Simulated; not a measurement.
All numbers below come from an electronic-structure code, DFT PBE, scalar-relativistic, plane waves, PAW. All cells share a 420 eV cutoff and Γ-centred k meshes spaced at most about 0.3 Å⁻¹ (about 0.25 or finer for metals, 2π included). No spin polarisation in the final relaxations.

These are static total energies at zero pressure.

Two forms of Ba2CdB2 were relaxed alike.

1. Space group Immm (No. 71), orthorhombic, a = 3.920 Å, b = 4.635 Å, c = 15.909 Å. Ba has 4 B at 3.04 Å, 1 B at 3.27 Å, 4 Cd at 3.91 Å and 2 Ba at 3.92 Å; around Cd lie 2 B at 2.23 Å, 8 Ba at 3.91 Å and 2 Cd at 3.92 Å; around B lie 1 Cd at 2.23 Å, 4 Ba at 3.04 Å and 1 Ba at 3.27 Å.

2. Space group Immm (No. 71), orthorhombic, a = 3.089 Å, b = 3.165 Å, c = 23.503 Å. Ba has 4 B at 3.00–3.02 Å, 4 Ba at 3.09–3.16 Å and 2 Cd at 3.66 Å; Cd has 4 Cd at 3.09–3.16 Å and 4 Ba at 3.66 Å; B is surrounded by 4 B at 2.21 Å and 4 Ba at 3.00–3.02 Å.

Task: Which is lower in energy, and by how much?

Result: Cell 1 is lower, by 253 meV/atom. Cell 1 has space group Immm (No. 71), 28.9 Å³/atom and no gap on its mesh; cell 2 has space group Immm (No. 71), 23.0 Å³/atom and no gap. Counting B atoms around Ba and Cd (those within 1.25 times the shortest such distance or 1.15 times the sum of covalent radii; the shortest distance is added where it is long for a bond), cell 1 has Ba 5, Cd 2 and cell 2 has Ba 4, Cd 18 from 5.9 Å. The lower one is the more open, so pressure narrows the difference. Even the lower one lies +0.70 eV/atom against the reference forms of the elements (uncorrected), so neither is stable at this level. Both come from invented guesses. A third cell relaxed alike, in Amm2, lies 0.45 eV/atom below the lower of the two.

Cells relaxed within their symmetry can be saddle points.

Time and hardware: 3 of the runs behind this (PBE cell relaxation; inputs of 5 atoms) needed 2 to 7 min of wall time each, on one thread of Intel Xeon 6975P-C (Granite Rapids). Launch command: `dft run input.yaml --threads 1 --pin off --max-ram 2560MiB --backend cpu --events-out ev --progress --plain --runs-dir out`. The hosts were shared, and the program was a development build.
